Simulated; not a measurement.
All numbers below come from DFT PBE, scalar-relativistic, plane waves, PAW. All cells share a 420 eV cutoff and Γ-centred k meshes spaced at most about 0.3 Å⁻¹ (about 0.25 or finer for metals, 2π included). No spin polarisation.

Each guess is relaxed in cell and atoms at zero pressure, on a coarse mesh first where it starts far from rest and then on a converged one. The steps can't lower the symmetry of the start, but it can rise. Energies are static (0 K, no zero-point motion).

Two unrelaxed guesses for Ta5TiN6:

A. (collinear spin from parallel moments)

```cif
data_structure
_symmetry_space_group_name_H-M 'P4/mmm'
_symmetry_Int_Tables_number 123
_cell_length_a 3.3518
_cell_length_b 3.3518
_cell_length_c 14.2206
_cell_angle_alpha 90.000
_cell_angle_beta 90.000
_cell_angle_gamma 90.000
_cell_volume 159.76
loop_
_atom_site_label
_atom_site_type_symbol
_atom_site_symmetry_multiplicity
_atom_site_Wyckoff_symbol
_atom_site_fract_x
_atom_site_fract_y
_atom_site_fract_z
_atom_site_occupancy
Ti1 Ti 1 c 0.50000 0.50000 0.00000 1
Ta1 Ta 2 g 0.00000 0.00000 0.16667 1
Ta2 Ta 2 h 0.50000 0.50000 0.33333 1
Ta3 Ta 1 b 0.00000 0.00000 0.50000 1
N1 N 1 a 0.00000 0.00000 0.00000 1
N2 N 2 h 0.50000 0.50000 0.16667 1
N3 N 2 g 0.00000 0.00000 0.33333 1
N4 N 1 d 0.50000 0.50000 0.50000 1
```

B. (collinear spin from parallel moments)

```cif
data_structure
_symmetry_space_group_name_H-M 'P4/mmm'
_symmetry_Int_Tables_number 123
_cell_length_a 3.3518
_cell_length_b 3.3518
_cell_length_c 14.2206
_cell_angle_alpha 90.000
_cell_angle_beta 90.000
_cell_angle_gamma 90.000
_cell_volume 159.76
loop_
_atom_site_label
_atom_site_type_symbol
_atom_site_symmetry_multiplicity
_atom_site_Wyckoff_symbol
_atom_site_fract_x
_atom_site_fract_y
_atom_site_fract_z
_atom_site_occupancy
Ti1 Ti 1 d 0.50000 0.50000 0.50000 1
Ta1 Ta 1 a 0.00000 0.00000 0.00000 1
Ta2 Ta 2 h 0.50000 0.50000 0.16667 1
Ta3 Ta 2 g 0.00000 0.00000 0.33333 1
N1 N 2 g 0.00000 0.00000 0.83333 1
N2 N 1 c 0.50000 0.50000 0.00000 1
N3 N 2 h 0.50000 0.50000 0.33333 1
N4 N 1 b 0.00000 0.00000 0.50000 1
```

Problem. Where do they end, and which end is lower?

Solution. Both fall into one structure. A: P4/mmm at 13.3 Å³/atom → P4/mmm at 10.6 Å³/atom; B: P4/mmm at 13.3 Å³/atom → P4/mmm at 10.6 Å³/atom. Conventional cell: a = 3.109 Å, c = 13.163 Å. Ti is surrounded by 6 N at 2.16–2.20 Å and 8 Ta at 3.05 Å; Ta on a site of symmetry 4/mmm is surrounded by 6 N at 2.20–2.22 Å and 12 Ta at 3.11–3.12 Å; around Ta on a site of symmetry 4mm lie 6 N at 2.20–2.22 Å and 12 Ta at 3.11–3.14 Å; N on a site of symmetry 4mm has 6 Ta at 2.20–2.25 Å; 4 more sites not described.

```cif
data_structure
_symmetry_space_group_name_H-M 'P 1'
_symmetry_Int_Tables_number 1
_cell_length_a 3.1090
_cell_length_b 3.1090
_cell_length_c 13.1629
_cell_angle_alpha 90.000
_cell_angle_beta 90.000
_cell_angle_gamma 90.000
_cell_volume 127.23
loop_
_atom_site_label
_atom_site_type_symbol
_atom_site_fract_x
_atom_site_fract_y
_atom_site_fract_z
_atom_site_occupancy
Ti1 Ti 0.50000 0.50000 0.50000 1
Ta1 Ta 0.00000 0.00000 0.00000 1
Ta2 Ta 0.50000 0.50000 0.16832 1
Ta3 Ta 0.00000 0.00000 0.33911 1
Ta4 Ta 0.00000 0.00000 0.66089 1
Ta5 Ta 0.50000 0.50000 0.83168 1
N1 N 0.00000 0.00000 0.83163 1
N2 N 0.50000 0.50000 0.00000 1
N3 N 0.00000 0.00000 0.16837 1
N4 N 0.50000 0.50000 0.33623 1
N5 N 0.00000 0.00000 0.50000 1
N6 N 0.50000 0.50000 0.66377 1
```

Ends held by symmetry can be saddle points. These runs have no spin–orbit coupling, which can matter for Ta.
